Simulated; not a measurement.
The calculation used an electronic-structure code, DFT PBE, scalar-relativistic, plane waves, PAW. All cells share a 420 eV cutoff and Γ-centred k meshes spaced at most about 0.3 Å⁻¹ (2π included). No spin polarisation in the final relaxations.

Temperature and zero-point effects are left out. All come from trial cells, and lower structures may exist.

Question: Which of these relaxed structures of Be3ZnSe4 is the lowest in energy?
A. Space group Amm2 (No. 38), orthorhombic, a = 3.755 Å, b = 7.527 Å, c = 10.675 Å. Be on a site of symmetry m has 4 Se at 2.22–2.31 Å; Be on a site of symmetry mm2 has 4 Se at 2.27–2.31 Å; Zn is surrounded by 4 Se at 2.40–2.42 Å; around Se on a site of symmetry m lie 3 Be at 2.27 Å and 1 Zn at 2.42 Å; 2 more sites not described.
B. Space group P-4m2 (No. 115), tetragonal, a = 3.746 Å, c = 10.720 Å. Be on a site of symmetry 2mm has 4 Se at 2.25–2.27 Å; around Be on a site of symmetry -4m2 lie 4 Se at 2.26 Å; Zn has 4 Se at 2.44 Å; Se on its first site has 4 Be at 2.26–2.27 Å; 1 more site not described.

Answer: B. It has Be and Zn ordered on zinc blende sites, space group P-4m2 (No. 115); the next, A, with Be and Zn ordered on zinc blende sites, space group Amm2 (No. 38), lies 10 meV/atom higher. Counting Se atoms around Be and Zn (those within 1.25 times the shortest such distance or 1.15 times the sum of covalent radii), the lowest and the next both have Be 4, Zn 4.

With atoms moved at random, P-4m2 came back. Other cells relaxed within their symmetry can be saddle points. Some types were kept out of the candidates beforehand, so the set may lack a known form.

Of two of the runs behind this (PBE cell relaxation; inputs of 8 atoms), the shorter needed 25 s of wall time and the longer 53 s, on one thread of Intel Xeon 6975P-C (Granite Rapids). Launch command: `dft run input.yaml --threads 1 --pin off --max-ram 2560MiB --backend cpu --events-out ev --progress --plain --runs-dir out`. The hosts were shared, and the program was a development build.
